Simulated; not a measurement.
**Structures of Ca₃Ti: which is lowest?**

Plane-wave DFT with scalar-relativistic PAW potentials, cutoff 500 eV, Γ-centred meshes chosen by cell and gap, Gaussian smearing with energies taken to zero width. Every cell was relaxed (cell and atoms) in a run of its own, within the symmetry of its start. Functional: r2SCAN.

Relaxed structures (starts from databases or built by putting these elements on another compound's sites):
A. Pm-3n, 8 atoms in the computed cell, a = 6.507 Å; sites (symmetry × multiplicity) Ca -4m.2 × 6, Ti m-3. × 2; start: built
B. Pm-3m, 4 atoms in the computed cell, a = 5.150 Å; sites (symmetry × multiplicity) Ca 4/mm.m × 3, Ti m-3m × 1; start: built

Q: Rank them by energy. Could pressure change the order?

A:
| structure | group | E − E(lowest) (meV/atom) | V (Å³/atom) | gap on mesh (eV) |
| --- | --- | --- | --- | --- |
| B | Pm-3m | 0.0 | 34.14 | 0.00 |
| A | Pm-3n | 18.8 | 34.44 | 0.00 |

B is lowest, 19 meV/atom under A. The lowest is also the densest of these, so pressure wouldn't bring one of the others in at first order. Other structures may lie lower than all of these, and vibrations aren't counted.

Timing: of two timed runs behind this (r2SCAN cell relaxation; inputs of 4 to 8 atoms), the shorter took 3.6 min of wall time and the longer 4.2 min, on one thread of AMD EPYC (Zen 3). The hosts were shared with other jobs. The program was a development build.
